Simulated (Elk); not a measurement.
**Band table of Ba (fcc type), speed of light × 0.8**

```
CELL_PARAMETERS angstrom
0.00000 2.99722 2.99722
2.99722 0.00000 2.99722
2.99722 2.99722 0.00000
ATOMIC_POSITIONS crystal
Ba 0.00000 0.00000 0.00000
```

The cell is a prototype at a set volume, not relaxed; it needn't be the stable phase.

All numbers are LDA results (with spin–orbit coupling) from Elk 11.2.3 (with local patches), with a Γ-centred 11×11×11 k mesh, Fermi–Dirac smearing of 0.082 eV, R·Kmax = 7.5, lmax = 8, sphere radii Ba 2.60 bohr, no spin polarisation. Methods: all-electron APW+lo with Dirac cores.

This run: fcc, speed of light scaled by 0.8.

The speed of light is scaled for the sake of the experiment; factors under 1 make relativity stronger than in nature.

Elk adds spin–orbit coupling in a second variation, which leaves splittings of heavy p states low (gaps of thallium halides came out 0.2 eV above those of Dirac's equation). Elk's basis wasn't converged run by run.

Path points, in fractions of the reciprocal vectors: Γ (0.000, 0.000, 0.000), X (0.500, 0.000, 0.500), U (0.625, 0.250, 0.625), K (0.375, 0.375, 0.750), L (0.500, 0.500, 0.500), W (0.500, 0.250, 0.750). The distance column jumps between branches of the path. Levels in eV from the Fermi level; bands 13 to 32, counted from the lowest band of the run. The gap is zero.

```
# k(1/Å) point b13 b14 b15 b16 b17 b18 b19 b20 b21 b22 b23 b24 b25 b26 b27 b28 b29 b30 b31 b32
0.000 Γ -15.75 -15.75 -12.53 -12.53 -12.53 -12.53 -3.19 -3.19 1.99 1.99 1.99 1.99 2.12 2.12 3.98 3.98 3.98 3.98 4.94 4.94
0.150 - -15.77 -15.77 -12.57 -12.57 -12.54 -12.54 -3.03 -3.03 1.79 1.79 2.07 2.07 2.17 2.17 3.64 3.64 4.04 4.04 5.27 5.27
0.299 - -15.81 -15.81 -12.67 -12.67 -12.59 -12.59 -2.60 -2.60 1.30 1.30 2.29 2.29 2.43 2.43 2.92 2.92 4.19 4.19 5.96 5.96
0.449 - -15.87 -15.87 -12.81 -12.81 -12.65 -12.65 -1.97 -1.97 0.78 0.78 2.13 2.13 2.73 2.73 2.85 2.85 4.43 4.43 6.75 6.75
0.599 - -15.95 -15.95 -12.96 -12.96 -12.72 -12.72 -1.34 -1.34 0.34 0.34 1.67 1.67 3.26 3.26 3.43 3.43 4.74 4.74 7.43 7.43
0.749 - -16.02 -16.02 -13.08 -13.08 -12.79 -12.79 -1.01 -1.01 0.00 0.00 1.78 1.78 3.96 3.96 4.15 4.15 5.10 5.10 7.44 7.44
0.898 - -16.06 -16.06 -13.15 -13.15 -12.83 -12.83 -0.99 -0.99 -0.20 -0.20 2.32 2.32 4.77 4.77 4.98 4.98 5.41 5.41 6.66 6.66
1.048 X -16.08 -16.08 -13.18 -13.18 -12.85 -12.85 -1.02 -1.02 -0.27 -0.27 2.64 2.64 5.50 5.50 5.51 5.51 5.78 5.78 5.90 5.90
1.172 - -16.08 -16.08 -13.18 -13.18 -12.86 -12.86 -0.93 -0.93 -0.20 -0.20 2.49 2.49 4.81 4.81 5.33 5.33 5.82 5.82 6.18 6.18
1.295 - -16.07 -16.07 -13.16 -13.16 -12.87 -12.87 -0.70 -0.70 0.00 0.00 2.12 2.12 4.14 4.14 4.75 4.75 5.46 5.46 6.76 6.76
1.419 U -16.06 -16.06 -13.14 -13.14 -12.88 -12.88 -0.40 -0.40 0.25 0.25 1.71 1.71 3.56 3.56 4.31 4.31 4.99 4.99 7.49 7.49
2.061 K -16.06 -16.06 -13.14 -13.14 -12.88 -12.88 -0.40 -0.40 0.25 0.25 1.71 1.71 3.56 3.56 4.31 4.31 4.99 4.99 7.49 7.49
2.200 - -16.05 -16.05 -13.13 -13.13 -12.86 -12.86 -0.04 -0.04 0.35 0.35 1.30 1.30 3.07 3.07 4.36 4.36 4.42 4.42 7.50 7.50
2.339 - -16.02 -16.02 -13.10 -13.10 -12.80 -12.80 -0.18 -0.18 0.60 0.60 1.01 1.01 2.76 2.76 3.85 3.85 5.14 5.14 7.16 7.16
2.478 - -15.98 -15.98 -13.04 -13.04 -12.73 -12.73 -0.78 -0.78 0.87 0.87 1.13 1.13 2.64 2.64 3.34 3.34 5.92 5.92 6.42 6.42
2.616 - -15.92 -15.92 -12.94 -12.94 -12.66 -12.66 -1.47 -1.47 0.91 0.91 1.65 1.65 2.72 2.72 2.90 2.90 4.94 4.94 6.59 6.59
2.755 - -15.86 -15.86 -12.80 -12.80 -12.60 -12.60 -2.13 -2.13 1.13 1.13 2.06 2.06 2.53 2.53 2.98 2.98 4.21 4.21 6.36 6.36
2.894 - -15.80 -15.80 -12.67 -12.67 -12.56 -12.56 -2.68 -2.68 1.47 1.47 2.16 2.16 2.29 2.29 3.37 3.37 3.91 3.91 5.80 5.80
3.033 - -15.77 -15.77 -12.57 -12.57 -12.54 -12.54 -3.06 -3.06 1.84 1.84 2.04 2.04 2.15 2.15 3.78 3.78 3.94 3.94 5.22 5.22
3.172 Γ -15.75 -15.75 -12.53 -12.53 -12.53 -12.53 -3.19 -3.19 1.99 1.99 1.99 1.99 2.12 2.12 3.98 3.98 3.98 3.98 4.94 4.94
3.324 - -15.77 -15.77 -12.58 -12.58 -12.54 -12.54 -3.03 -3.03 1.81 1.81 2.05 2.05 2.16 2.16 3.83 3.83 3.85 3.85 5.26 5.26
3.475 - -15.81 -15.81 -12.70 -12.70 -12.56 -12.56 -2.60 -2.60 1.43 1.43 2.16 2.16 2.30 2.30 3.61 3.61 3.68 3.68 5.64 5.64
3.626 - -15.88 -15.88 -12.86 -12.86 -12.59 -12.59 -2.03 -2.03 1.13 1.13 2.14 2.14 2.30 2.30 3.72 3.72 3.83 3.83 5.36 5.36
3.778 - -15.94 -15.94 -13.01 -13.01 -12.61 -12.61 -1.51 -1.51 1.12 1.12 1.98 1.98 2.13 2.13 4.25 4.25 4.36 4.36 5.07 5.07
3.929 - -15.99 -15.99 -13.11 -13.11 -12.63 -12.63 -1.24 -1.24 1.39 1.39 1.84 1.84 1.98 1.98 4.95 4.95 5.00 5.00 5.08 5.08
4.080 L -16.01 -16.01 -13.14 -13.14 -12.64 -12.64 -1.17 -1.17 1.57 1.57 1.78 1.78 1.92 1.92 5.02 5.02 5.44 5.44 5.55 5.55
4.204 - -16.01 -16.01 -13.14 -13.14 -12.66 -12.66 -1.06 -1.06 1.34 1.34 1.81 1.81 1.97 1.97 5.16 5.16 5.38 5.38 5.65 5.65
4.327 - -16.02 -16.02 -13.14 -13.14 -12.72 -12.72 -0.76 -0.76 0.93 0.93 1.67 1.67 2.20 2.20 5.01 5.01 5.47 5.47 6.05 6.05
4.451 - -16.03 -16.03 -13.14 -13.14 -12.79 -12.79 -0.31 -0.31 0.52 0.52 1.41 1.41 2.56 2.56 4.55 4.55 5.72 5.72 6.17 6.17
4.574 - -16.05 -16.05 -13.13 -13.13 -12.87 -12.87 0.14 0.14 0.26 0.26 1.16 1.16 2.75 2.75 4.46 4.46 5.91 5.91 6.20 6.20
4.698 - -16.07 -16.07 -13.12 -13.12 -12.92 -12.92 -0.01 -0.01 0.66 0.66 1.00 1.00 2.53 2.53 5.08 5.08 6.03 6.03 6.22 6.22
4.821 W -16.07 -16.07 -13.11 -13.11 -12.94 -12.94 -0.08 -0.08 0.83 0.83 1.01 1.01 2.34 2.34 5.93 5.93 6.02 6.02 6.19 6.19
4.952 - -16.07 -16.07 -13.13 -13.13 -12.92 -12.92 -0.28 -0.28 0.42 0.42 1.47 1.47 2.72 2.72 5.87 5.87 6.00 6.00 6.20 6.20
5.083 - -16.07 -16.07 -13.15 -13.15 -12.89 -12.89 -0.64 -0.64 0.05 0.05 2.02 2.02 3.58 3.58 5.75 5.75 5.98 5.98 6.17 6.17
5.214 - -16.07 -16.07 -13.17 -13.17 -12.86 -12.86 -0.92 -0.92 -0.19 -0.19 2.46 2.46 4.62 4.62 5.66 5.66 5.95 5.95 6.04 6.04
5.345 X -16.08 -16.08 -13.18 -13.18 -12.85 -12.85 -1.02 -1.02 -0.27 -0.27 2.64 2.64 5.50 5.50 5.51 5.51 5.78 5.78 5.90 5.90
```

Timing: the Elk run behind this needed 44 s of wall time on one thread of Arm Neoverse V2. Command: `OMP_NUM_THREADS=1 elk`. The host was shared with other jobs.
